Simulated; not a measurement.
# AgRhO2 (delafossite (3R) type): testing the settings of optics runs, part 2 of 2

Which of these optics inputs for AgRhO2 (delafossite (3R) type) end well? Each is run as it stands.

Plane waves, PAW; the settings change from run to run, as each input shows; no spin polarisation.

## Step 4: Run 3

Input file input.yaml:

```yaml
crystal:
  lattice:
    - [1.5372360577, 0.8875236517, 6.2287421687]
    - [-1.5372360577, 0.8875236517, 6.2287421687]
    - [0.0, -1.7750473035, 6.2287421687]
  atoms:
    - { symbol: Ag, position: [0.0, 0.0, 0.0] }
    - { symbol: Rh, position: [0.5, 0.5, 0.5] }
    - { symbol: O, position: [0.112579409, 0.112579409, 0.112579409] }
    - { symbol: O, position: [0.887420591, 0.887420591, 0.887420591] }
kpoints:
  mp_grid: { grid: [4, 4, 4] }
hamiltonian:
  xc: r2scan
scf:
  occupations: { method: fixed }
output:
  optics:
    e_range: [2, 6]
    de: 0.1
    sigma: 0.03
    scissors: 0
    scheme: fermi_dirac
    bands: { spectra_wanted_up_to: 6 }
    kdotp_interpolation: "off"
```

The run is started by

```
$ dft run input.yaml --threads 4 --pin off --max-ram 3686MiB --backend cpu --events-out ev --progress --plain --runs-dir out
```

What it wrote:

```text
Warning: RAYON_NUM_THREADS=4 ignored (pool sized by the plan → 4); use --threads N
basis.fft_grid_basis auto: the FFT boxes are laid along the combinations [[1, 0, -1], [0, 1, -1], [0, 0, 1]] of the cell's own vectors, 3.074, 3.074 and 6.477 Å long. The dense box has 24×24×48 points. Along the cell's own vectors, as sized, it would have 48×48×48, 4.00 times as many. Of the 12 symmetry operations that the crystal satisfies within crystal.symmetry.tolerance (time reversal apart; of a slab, those that keep its plane) the dense box along the cell's own vectors carries 12, and the one as laid loses 8 of those. basis.fft_grid_basis: typed keeps the cell's own vectors: state it where this run's energies or levels are differenced outside the engine with another run's, or held beside a run that keeps those vectors.
Engine: dft, aarch64-unknown-linux-gnu
Pseudopotentials: kind: paw
Pseudopotential: Ag, paw, valence charge 19, recommended cutoff 500 eV (meta_gga), Ag.paw
Pseudopotential: Rh, paw, valence charge 17, recommended cutoff 500 eV (meta_gga), Rh.paw
Pseudopotential: O, paw, valence charge 6, recommended cutoff 500 eV (meta_gga), O.paw
Functional definition: r2SCAN
  parameter k0 = 0.174
  parameter k1 = 0.065
  parameter a1 = 4.9479
  exchange = r2scan_x(k0 = k0, k1 = k1, a1 = a1)
  correlation = r2scan_c
Crystal: 4 atoms, lattice volume = 50.988 Å³
Basis set: ecut = 500 eV, 1289 PW (Γ), FFT grids on a1−a3, a2−a3, a3, exchange–correlation on 96×96×192 points (64 copies of the dense FFT grid, shifted against one another)
Bands: 29, of which v1, the nominal top of the filled ones, is band 24 counted from 1 (23 counted from 0)
Symmetry: 12 space group operations
Space group: R-3m (ITA 166), of the structure as read, at distance tolerance 3.7e-5 Å
k-points: 13 of 64
Non-local potential: Ag, projectors of the file, l = 0: 3, l = 1: 2, l = 2: 2, l = 3: 1
Non-local potential: Rh, projectors of the file, l = 0: 3, l = 1: 2, l = 2: 2, l = 3: 1
Non-local potential: O, projectors of the file, l = 0: 2, l = 1: 2, l = 2: 1
PAW form: soft (Blöchl's): semilocal exchange-correlation on the pseudo side does not see the compensation charge
PAW frozen core: Ag, regenerated for the run's functional (the file was generated under x = pbe(κ = 0.804, μ = 0.2195149727645171), c = pbe(β = 0.06672455060314922))
PAW frozen core: Rh, regenerated for the run's functional (the file was generated under x = pbe(κ = 0.804, μ = 0.2195149727645171), c = pbe(β = 0.06672455060314922))
PAW frozen core: O, regenerated for the run's functional (the file was generated under x = pbe(κ = 0.804, μ = 0.2195149727645171), c = pbe(β = 0.06672455060314922))
PAW one-centre angular grid: Ag, 590 points (default); XC on 160 Gauss nodes
PAW one-centre angular grid: Rh, 590 points (default); XC on 160 Gauss nodes
PAW one-centre angular grid: O, 302 points (default); XC on 160 Gauss nodes
Initial density: superposition of atomic densities (neutral atoms: chi_scale 0, normalization atom), corrected by the library's trained network
Initial wavefunctions: pseudopotential atomic-orbital guess
Functional: x = r2scan, c = r2scan; τ floored in thin density (d = 2e-4 eV/Å³)
SCF iter   1: F=—  HF=-15154.002299 eV  |F-HF|=—  |Δ(HF+E_count)|=         —  Δρ=1.57e-2  dr2=8.27e-2  dr2_τ=2.51e-1  ethr=1.77e-3  ⟨swp⟩=4.1  Hψ=1310  notcnv=0  defer=29
preconditioner: auto → none  [insulator: Δε(μ)=1.093 eV  Ē_g=11.055 eV  n_scr=16 (ndim 8)  ℏωp=29.4 eV  f_vac=0.029  ε∞_Penn≈8.1]
SCF iter   2: F=—  HF=-15154.071070 eV  |F-HF|=—  |Δ(HF+E_count)|=   6.88e-2  Δρ=1.18e-2  dr2=6.00e-2  dr2_τ=9.64e-3  ethr=1.72e-4  ⟨swp⟩=2.0  Hψ=723  notcnv=0  defer=31
SCF iter   3: F=—  HF=-15154.061769 eV  |F-HF|=—  |Δ(HF+E_count)|=   9.30e-3  Δρ=6.21e-3  dr2=1.07e-2  dr2_τ=9.98e-4  ethr=1.25e-4  ⟨swp⟩=2.1  Hψ=578  notcnv=0  defer=34
SCF iter   4: F=—  HF=-15154.061194 eV  |F-HF|=—  |Δ(HF+E_count)|=   5.75e-4  Δρ=2.69e-3  dr2=1.27e-3  dr2_τ=1.62e-4  ethr=2.24e-5  ⟨swp⟩=2.0  Hψ=520  notcnv=0  defer=36
SCF iter   5: F=—  HF=-15154.061362 eV  |F-HF|=—  |Δ(HF+E_count)|=   1.68e-4  Δρ=6.23e-4  dr2=1.39e-4  dr2_τ=2.38e-5  ethr=2.64e-6  ⟨swp⟩=2.0  Hψ=563  notcnv=0  defer=36
SCF iter   6: F=—  HF=-15154.061345 eV  |F-HF|=—  |Δ(HF+E_count)|=   1.70e-5  Δρ=1.66e-4  dr2=7.27e-6  dr2_τ=8.51e-7  ethr=2.89e-7  ⟨swp⟩=2.1  Hψ=493  notcnv=0  defer=13
SCF iter   7: F=—  HF=-15154.061332 eV  |F-HF|=—  |Δ(HF+E_count)|=   1.29e-5  Δρ=8.14e-5  dr2=1.73e-6  dr2_τ=2.12e-7  ethr=1.51e-8  ⟨swp⟩=2.1  Hψ=557  notcnv=0  defer=13
SCF iter   8: F=—  HF=-15154.061334 eV  |F-HF|=—  |Δ(HF+E_count)|=   2.01e-6  Δρ=2.27e-5  dr2=1.31e-7  dr2_τ=1.09e-8  ethr=3.60e-9  ⟨swp⟩=2.3  Hψ=542  notcnv=0  defer=13
SCF iter   9: F=—  HF=-15154.061335 eV  |F-HF|=—  |Δ(HF+E_count)|=   2.38e-8  Δρ=1.89e-6  dr2=3.98e-10  dr2_τ=2.04e-10  ethr=2.72e-10  ⟨swp⟩=2.0  Hψ=565  notcnv=0  defer=13
SCF iter  10: F=—  HF=-15154.061335 eV  |F-HF|=—  |Δ(HF+E_count)|=  6.44e-10  Δρ=2.57e-7  dr2=1.18e-11  dr2_τ=4.12e-12  ethr=1.00e-12  ⟨swp⟩=2.0  Hψ=676  notcnv=0  defer=13
SCF iter  11: F=-15154.061335 eV  HF=-15154.061335 eV  |F-HF|=7.28e-12  |Δ(HF+E_count)|=  1.27e-11  Δρ=3.14e-8  dr2=2.23e-13  dr2_τ=5.52e-14  ethr=1.00e-12  ⟨swp⟩=7.7  Hψ=1062  notcnv=0
SCF 1 converged in 11 iterations: F = -15154.061335 eV  dr2 = 2.23e-13
NSCF: frozen V_eff on 13 k-points
NSCF: frozen V_eff on 1 k-points
NSCF: frozen V_eff on 1 k-points
NSCF: frozen V_eff on 1 k-points
SCF converged after 11 iterations
Free energy (F): -15154.061335 eV
Harris-Foulkes:  -15154.061335 eV  (|F-HF|=7.28e-12)
Internal energy: -15154.061335 eV  (E = F + TS)
E sigma→0 (E₀):  -15154.061335 eV
Fermi energy:    13.008918 eV
--- Per-component energies (eV) ---
  E_band       = -536.219053
  E_kinetic    = 1450.070788
  E_local      = -5252.461104  (includes V_loc(G=0)·N_el)
  E_nonlocal   = 534.719271
  E_hartree    = 2118.991465
  E_xc         = -539.056324
  E_vxc        = -782.561473  (∫ρ·V_xc dr)
  E_paw        = -7847.255124  (= ΣΔE_a)
  E_vpaw       = -776.472317  (= ΣTr[D̂ρ^β])
  E_aug_tail   = 0.002213  (compensation charges beyond the density's cutoff)
  E_vtau       = 52.500649  (kinetic-family band-sum trace: ∫τ·v_τ [+ j·A + Jᵃ·Aᵃ] dr)
  E_ewald      = -5618.129367
  E_core_change = -0.943152  (= ΣΔE_core)
  E_smearing   = -0.000000  (= −TS)
  E_closure    = -0.000000  (closes the sum)
  Σ components = -15154.061335   (vs F -15154.061335, Δ=0.00e0)
--- Band table (eV; the first three rows and the last of 13) ---
  k-point 0: bands = ["-80.8785", "-67.7055", "-43.5244", "-43.4685", "-43.4685", "-34.7777", "-34.7777", "-34.6920", "-7.7965", "-6.4090", "5.0507", "6.3921", "6.3921", "7.8728", "8.9158", "8.9158", "9.1855", "9.7106", "9.7106", "10.1689", "10.1689", "11.3756", "11.3756", "12.1299", "14.7643", "16.4289", "16.4289", "19.2750", "21.3620"]
  k-point 1: bands = ["-80.8762", "-67.6981", "-43.5212", "-43.4985", "-43.4763", "-34.8665", "-34.7976", "-34.6763", "-7.3122", "-6.6045", "5.7438", "6.1612", "6.8711", "7.7516", "8.3540", "8.8916", "8.9796", "9.4756", "9.4907", "9.8996", "10.1123", "11.9298", "12.3760", "12.4514", "15.0715", "15.5885", "16.1633", "21.2302", "22.7477"]
  k-point 2: bands = ["-80.8739", "-67.6908", "-43.5283", "-43.5180", "-43.4840", "-34.9542", "-34.8175", "-34.6606", "-6.9455", "-6.6385", "5.7348", "6.5809", "7.1833", "7.4908", "7.7316", "8.0596", "8.4429", "9.9835", "10.1253", "10.3608", "11.5085", "11.8861", "12.2079", "12.5637", "15.5719", "16.1246", "16.2007", "19.1906", "23.8182"]
  k-point 12: bands = ["-80.8785", "-67.7055", "-43.5244", "-43.4685", "-43.4685", "-34.7777", "-34.7777", "-34.6920", "-7.7002", "-6.5470", "5.9787", "6.4811", "6.4811", "7.2991", "8.0511", "8.9186", "8.9186", "9.0037", "9.0037", "10.9291", "10.9291", "11.3498", "11.3498", "13.0089", "15.5612", "16.2764", "16.2764", "17.7769", "22.2053"]
```

It took 15 s on 4 threads of Arm Neoverse V1, shared host; peak memory 0.45 GiB.

From the head of optics.tsv:

```
# eps_inf(xx yy zz) = 9.678344 9.678344 12.258443
# eps_inf_bands = all
# eps_inf_summed_bands(xx yy zz) = 9.010468 9.010468 11.572352
# eps_inf_completed(xx yy zz) = 9.678344 9.678344 12.258443
# eps_inf_relative_error = 0.0223
# f_sum_n_eff(xx yy zz) = 13.260335 13.260335 12.753832 of n_electrons = 48.000000
# n_bands = 33
# n_bands_set_by = photon_energy
# valid_up_to_ev = 13.964720
# least_direct_gap_ev = 1.250856e0 at k(fractional) = 0.250000 -0.500000 -0.500000, k_point = 10, channel = 0, bands = 23 24 (counted from 0)
```

The dielectric function from optics.tsv (yy equals xx), one row in 3 (narrow peaks fall between the rows):

```tsv
E (eV)	ε₂ xx	ε₂ zz	ε₁ xx	ε₁ zz
2.00	2.50	0.40	11.07	10.11
2.30	14.01	28.98	17.77	22.59
2.60	7.00	7.49	9.44	-0.26
2.90	6.23	1.73	9.20	3.18
3.20	5.01	2.98	10.84	1.88
3.50	2.02	3.83	7.12	3.24
3.80	9.95	5.75	13.28	2.69
4.10	33.38	3.33	-6.09	5.54
4.40	5.37	12.09	-5.54	5.04
4.70	5.69	2.25	-4.18	2.18
5.00	6.40	6.65	-2.32	1.58
5.30	5.55	8.06	3.03	7.30
5.60	5.22	6.30	2.30	1.01
5.90	12.86	11.77	-0.05	-0.37
```

The columns hold the bands summed alone, whose ε₁ at zero energy is 9.01 (xx, yy), 11.57 (zz), below the completed ε∞ of 9.68 (xx, yy), 12.26 (zz).

Tallest peaks of ε₂ (mean of the periodic axes): 19.0 at 2.30 eV, 23.4 at 4.10 eV, 12.5 at 5.90 eV.

## Step 5: Run 4

input.yaml: that of step 4 with these lines changed.

```diff
@@ -11,5 +11,5 @@
 kpoints:
-  mp_grid: { grid: [4, 4, 4] }
+  mp_grid: { grid: [8, 8, 8] }
 hamiltonian:
-  xc: r2scan
+  xc: pbe
 scf:
@@ -18,8 +18,7 @@
   optics:
-    e_range: [2, 6]
-    de: 0.1
-    sigma: 0.03
-    scissors: 0
+    e_range: [2, 10]
+    de: 0.2
+    sigma: 0.25
+    scissors: 1.5
     scheme: fermi_dirac
-    bands: { spectra_wanted_up_to: 6 }
-    kdotp_interpolation: "off"
+    bands: auto
```

The run is started by

```
$ dft run input.yaml --threads 4 --pin off --max-ram 3686MiB --backend cpu --events-out ev --progress --plain --runs-dir out
```

What it wrote:

```text
Warning: RAYON_NUM_THREADS=4 ignored (pool sized by the plan → 4); use --threads N
basis.fft_grid_basis auto: the FFT boxes are laid along the combinations [[1, 0, -1], [0, 1, -1], [0, 0, 1]] of the cell's own vectors, 3.074, 3.074 and 6.477 Å long. The dense box has 24×24×45 points. Along the cell's own vectors, as sized, it would have 45×45×45, 3.52 times as many. Of the 12 symmetry operations that the crystal satisfies within crystal.symmetry.tolerance (time reversal apart; of a slab, those that keep its plane) the dense box along the cell's own vectors carries 12, and the one as laid loses 8 of those. basis.fft_grid_basis: typed keeps the cell's own vectors: state it where this run's energies or levels are differenced outside the engine with another run's, or held beside a run that keeps those vectors.
[... 10 set-up lines as earlier in the session ...]
Crystal: 4 atoms, lattice volume = 50.988 Å³
Basis set: ecut = 420 eV, 981 PW (Γ), FFT grids on a1−a3, a2−a3, a3
Bands: 29, of which v1, the nominal top of the filled ones, is band 24 counted from 1 (23 counted from 0)
[... 2 set-up lines as earlier in the session ...]
k-points: 65 of 512
[... 10 set-up lines as earlier in the session ...]
SCF iter   1: F=—  HF=-15125.518668 eV  |F-HF|=—  |Δ(HF+E_count)|=         —  Δρ=2.99e-3  dr2=2.95e-3  ethr=1.77e-3  ⟨swp⟩=4.2  Hψ=6425  notcnv=0  defer=154
preconditioner: auto → none  [insulator: Δε(μ)=0.710 eV  Ē_g=10.315 eV  n_scr=16 (ndim 8)  ℏωp=29.4 eV  f_vac=0.029  ε∞_Penn≈9.1]
SCF iter   2: F=—  HF=-15125.521420 eV  |F-HF|=—  |Δ(HF+E_count)|=   2.75e-3  Δρ=3.42e-3  dr2=6.66e-3  ethr=6.15e-6  ⟨swp⟩=2.0  Hψ=3776  notcnv=0  defer=189
SCF iter   3: F=—  HF=-15125.520413 eV  |F-HF|=—  |Δ(HF+E_count)|=   1.01e-3  Δρ=1.04e-3  dr2=2.29e-4  ethr=6.15e-6  ⟨swp⟩=2.0  Hψ=2860  notcnv=0  defer=190
SCF iter   4: F=—  HF=-15125.520561 eV  |F-HF|=—  |Δ(HF+E_count)|=   1.48e-4  Δρ=5.18e-4  dr2=1.69e-4  ethr=4.77e-7  ⟨swp⟩=2.0  Hψ=2802  notcnv=0  defer=175
SCF iter   5: F=—  HF=-15125.520534 eV  |F-HF|=—  |Δ(HF+E_count)|=   2.64e-5  Δρ=8.37e-5  dr2=1.42e-6  ethr=3.52e-7  ⟨swp⟩=2.0  Hψ=2456  notcnv=0  defer=66
SCF iter   6: F=—  HF=-15125.520517 eV  |F-HF|=—  |Δ(HF+E_count)|=   1.71e-5  Δρ=3.26e-5  dr2=1.56e-7  ethr=2.95e-9  ⟨swp⟩=2.0  Hψ=2812  notcnv=0  defer=65
SCF iter   7: F=—  HF=-15125.520518 eV  |F-HF|=—  |Δ(HF+E_count)|=   2.74e-7  Δρ=7.96e-6  dr2=1.83e-8  ethr=3.26e-10  ⟨swp⟩=2.1  Hψ=2906  notcnv=0  defer=65
SCF iter   8: F=—  HF=-15125.520518 eV  |F-HF|=—  |Δ(HF+E_count)|=   1.51e-8  Δρ=2.91e-6  dr2=1.59e-9  ethr=3.81e-11  ⟨swp⟩=2.0  Hψ=2726  notcnv=0  defer=65
SCF iter   9: F=—  HF=-15125.520518 eV  |F-HF|=—  |Δ(HF+E_count)|=   2.12e-9  Δρ=4.25e-7  dr2=3.99e-11  ethr=3.30e-12  ⟨swp⟩=2.0  Hψ=2769  notcnv=0  defer=65
SCF iter  10: F=-15125.520518 eV  HF=-15125.520518 eV  |F-HF|=3.64e-12  |Δ(HF+E_count)|=  7.64e-11  Δρ=8.15e-8  dr2=8.99e-13  ethr=1.00e-12  ⟨swp⟩=8.4  Hψ=6047  notcnv=0
SCF 1 converged in 10 iterations: F = -15125.520518 eV  dr2 = 8.99e-13
NSCF: frozen V_eff on 65 k-points
Optics k sum: 0 of 65 k-points
[...]
NSCF: frozen V_eff on 1 k-points
NSCF: frozen V_eff on 1 k-points
NSCF: frozen V_eff on 1 k-points
output.optics: what the bands over the 97 summed would add to eps1, eps2 and the energy-loss function is held between a lower and an upper bound (5 Lanczos steps). eps1, eps2 and their loss function (loss_summed_bands) are given on every row as the summed bands alone make them. Along an axis, on a row where the two bounds hold the loss function to about 1 % of the greater of itself and 0.5 % of |1/eps|, its cell (loss_completed) is given, with the completed eps1 and eps2 that it is formed of (a cell that is left empty reads nan in the table and null in the record). The two bounds hold it so along every axis on all 41 rows up to 10.000 eV. Under auto the run first worked up to 46.837 eV and, since the loss function's greatest value, with its upper flank down to half of it, did not stand under that energy, then up to 53.733 eV. The run works to bound the rows up to 53.733 eV and no higher ones: a peak of the loss function over that energy may be left empty with no warning. To have the run work for it, set output.optics.bands.spectra_wanted_up_to to a higher energy. perfect_screening_sum, loss_f_sum_n_eff and, beside carriers, perfect_screening_limit are those of loss_summed_bands: over the bounded function the two sums would run over rows that are not all bounded, and lack what the bands left out lay past the top of the energy grid. Bounded is said of the bands left out alone, which are those that the basis at basis.ecutwfc holds: it says nothing of that cutoff, of the k-point mesh, of what the sum inside its cells errs by (eps2_relative_error), of the factors of all_electron_strengths, nor of how far the SCF is converged. The bands left out are taken at the k-points, and what their mean over the points' cells stands off that by is in neither bound: the run's estimate of it, which the test of a row counts in, is 0.01 % of |eps| at the most among the values given; where the mean stood off by over 0.5 % the points' spread read 0.1 to 3 times that
SCF converged after 10 iterations
Free energy (F): -15125.520518 eV
Harris-Foulkes:  -15125.520518 eV  (|F-HF|=3.64e-12)
Internal energy: -15125.520518 eV  (E = F + TS)
E sigma→0 (E₀):  -15125.520518 eV
Fermi energy:    13.398425 eV
--- Per-component energies (eV) ---
  E_band       = -488.175001
  E_kinetic    = 1448.294686
  E_local      = -5247.064599  (includes V_loc(G=0)·N_el)
  E_nonlocal   = 533.723033
  E_hartree    = 2114.791305
  E_xc         = -551.494271
  E_vxc        = -698.007111  (∫ρ·V_xc dr)
  E_paw        = -7805.647695  (= ΣΔE_a)
  E_vpaw       = -754.709987  (= ΣTr[D̂ρ^β])
  E_aug_tail   = 0.006390  (compensation charges beyond the density's cutoff)
  E_ewald      = -5618.129367
  E_smearing   = -0.000000  (= −TS)
  E_closure    = -0.000000  (closes the sum)
  Σ components = -15125.520518   (vs F -15125.520518, Δ=0.00e0)
--- Band table (eV; the first three rows and the last of 65) ---
  k-point 0: bands = ["-78.0777", "-65.2082", "-41.6112", "-41.5185", "-41.5185", "-33.0982", "-33.0982", "-33.0111", "-6.5301", "-5.1049", "5.4432", "6.7387", "6.7387", "8.2217", "9.4037", "9.4037", "9.4876", "10.1263", "10.1263", "10.4828", "10.4828", "11.7518", "11.7518", "12.3958", "14.7932", "16.3585", "16.3585", "19.0749", "20.9945"]
  k-point 1: bands = ["-78.0771", "-65.2061", "-41.6103", "-41.5270", "-41.5207", "-33.1239", "-33.1040", "-33.0068", "-6.3872", "-5.1650", "5.6407", "6.6225", "6.8789", "8.4319", "9.2950", "9.5473", "9.5648", "9.8949", "9.8998", "10.0352", "10.2493", "12.0490", "12.2318", "12.4859", "14.9818", "15.9092", "16.2508", "19.7213", "21.3953"]
  k-point 2: bands = ["-78.0755", "-65.2011", "-41.6080", "-41.5476", "-41.5260", "-33.1856", "-33.1181", "-32.9962", "-6.0352", "-5.3030", "6.1244", "6.5358", "7.1977", "8.1030", "8.7965", "9.2687", "9.3764", "9.8483", "9.9699", "10.3019", "10.4188", "12.2551", "12.7600", "12.7675", "15.0571", "15.5448", "16.0771", "20.9757", "22.3199"]
  k-point 64: bands = ["-78.0777", "-65.2082", "-41.6112", "-41.5185", "-41.5185", "-33.0982", "-33.0982", "-33.0112", "-6.4328", "-5.2488", "6.3812", "6.8168", "6.8168", "7.6633", "8.3331", "9.4046", "9.4046", "9.4169", "9.4169", "11.2572", "11.2572", "11.7309", "11.7309", "13.3284", "15.5364", "16.2027", "16.2027", "17.5815", "21.8653"]
```

Run time: 65 s. Hardware: 4 threads of Arm Neoverse V1, shared host; peak memory 1.3 GiB.

From the head of optics.tsv:

```
# eps_inf(xx yy zz) = 9.461978 9.461978 9.741201
# eps_inf_bands = all
# eps_inf_summed_bands(xx yy zz) = 9.447088 9.447088 9.725964
# eps_inf_completed(xx yy zz) = 9.461978 9.461978 9.741201
# eps2_relative_error = 0.0037
# eps_inf_relative_error = 0.0037
# f_sum_n_eff(xx yy zz) = 38.080532 38.080532 37.933939 of n_electrons = 48.000000
# n_bands = 97
# n_bands_set_by = photon_energy
# valid_up_to_ev = 61.881997
# least_direct_gap_ev = 8.817908e-1 at k(fractional) = 0.250000 -0.500000 -0.500000, k_point = 55, channel = 0, bands = 23 24 (counted from 0)
```

The dielectric function from optics.tsv (yy equals xx), one row in 3 (narrow peaks fall between the rows):

```csv
E (eV),ε₂ xx,ε₂ zz,ε₁ xx,ε₁ zz
2.00,1.03,3.15,12.39,14.35
2.60,4.04,9.42,13.83,12.47
3.20,8.50,10.89,12.67,6.61
3.80,9.69,7.85,8.77,2.63
4.40,10.48,5.05,7.70,3.22
5.00,11.82,4.68,3.82,4.29
5.60,9.12,5.55,0.45,4.53
6.20,6.93,5.80,1.11,4.39
6.80,7.26,8.03,0.36,3.41
7.40,5.78,6.73,-0.53,0.11
8.00,5.24,5.20,-0.36,0.38
8.60,4.63,4.86,-1.50,-0.34
9.20,2.82,3.45,-1.49,-0.61
9.80,1.96,2.81,-0.62,-0.06
```

Tallest peaks of ε₂ (mean of the periodic axes): 9.8 at 3.40 eV, 9.4 at 5.00 eV, 7.5 at 6.80 eV.

## Step 6: Summary

This closing draws on all 2 parts.

| run | settings | ended | result | fault | time |
| --- | --- | --- | --- | --- | --- |
| 1 | LDA, 1×1×1, fermi-dirac width 0.05 eV, scissors 0 eV | converged | ε∞ 11.08 (xx, yy), 9.84 (zz); tallest peak of ε₂: 10.2 at 4.60 eV (peaks narrower than the grid or mesh resolves) | the mesh is a single k point | 3.1 s |
| 2 | PBE, 6×6×6, fermi-dirac width 0.15 eV, scissors 0 eV | converged | ε∞ 14.38 (xx, yy), 15.71 (zz); tallest peak of ε₂: 11.5 at 3.65 eV |  | 11 s |
| 3 | r2SCAN, 4×4×4, fermi-dirac width 0.03 eV, scissors 0 eV | converged | ε∞ 9.68 (xx, yy), 12.26 (zz); tallest peak of ε₂: 23.4 at 4.10 eV (peaks narrower than the grid or mesh resolves) |  | 15 s |
| 4 | PBE, 8×8×8, fermi-dirac width 0.25 eV, scissors 1.5 eV | converged | ε∞ 9.46 (xx, yy), 9.74 (zz); tallest peak of ε₂: 9.8 at 3.40 eV |  | 65 s |

4 converged. Among the runs without a faulty setting ε∞ spans 9.56 (PBE, scissors 1.5 eV) to 14.82 (PBE, scissors 0 eV); meshes, bands summed and other settings differ too, as the inputs show. These numbers test the settings; they aren't properties of the solid.
